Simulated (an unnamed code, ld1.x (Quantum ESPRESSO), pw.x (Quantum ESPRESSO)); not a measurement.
# From atom to crystal: ultrasoft potential for caesium (Cs)

caesium (Cs), ultrasoft, made with ld1.x (Quantum ESPRESSO) 7.5 (PBE, scalar-relativistic). Core [Kr] 4d10, reference 5s2 5p6 5d0 6s1 6p0. Waves: 5s (bound): rcut 2.55, rcutus 2.75 bohr; 6s (bound): rcut 2.55, rcutus 2.75 bohr; 5p (bound): rcut 3.30, rcutus 4.10 bohr; 6p (bound, empty): rcut 3.30, rcutus 4.10 bohr; 5d (bound, empty): rcut 3.45, rcutus 4.65 bohr; 5d channel at 2 Ry: rcut 3.45, rcutus 4.65 bohr. Local part: all-electron potential smoothed inside 3.25 bohr (lloc = -2). Core correction: none. Augmentation charge: PSQ, inside the norm-conserving radii.

Crystal test: fcc Cs in pw.x 7.5, no spin, 8³ k-points, Fermi–Dirac smearing 0.01 Ry, cutoffs 40/320 Ry. The reference is all-electron LAPW (unnamed code) with the same functional, mesh and smearing; V0 and B0 come from Birch–Murnaghan fits to the pressures at five volumes. Errors are pseudo minus all-electron; Δ is the rms difference of the E(V) curves that follow from these fits, minima aligned, over ±6 % about the mean V0. Mesh and smearing are coarse, so the numbers serve the comparison and aren't converged zero-temperature values; the lattice is a test structure that the element need not adopt.

All-electron: a0 = 7.776 Å (V0 = 117.54 Å³/atom), B0 = 1.9 GPa.

**Question.** How far does the potential miss the all-electron equation of state?

**Answer.** mean pressure error (GPa): +0.03; a0 (Å): 7.815; a0 error (%): +0.50; B0 error (%): +0.4; Δ (meV/atom): 0.7. This is a poor potential for the solid. Atomic configuration tests: test run stopped at test 3 of 7 (negative rho).

```
V (Å³/atom)  P all-electron (GPa)  P pseudo (GPa)
    111.667                  0.11            0.14
    114.605                  0.05            0.08
    117.544                 -0.00            0.03
    120.483                 -0.04           -0.02
    123.421                 -0.08           -0.06
```

**Question.** At the middle volume, how do free energy and pressure move when the wave cutoff is lowered (ecutrho held at 320 Ry)?

**Answer.**

```csv
cutoff (Ry),shift of F (meV/atom),shift of P (GPa)
18,+0.8,-0.00
24,+0.2,-0.00
32,+0.1,+0.00
```

The run at the middle volume (29 k-points, 11 iterations) took about 38 s on one core of a shared host (Neoverse-V2, 96 threads, 742 GiB, load 69).
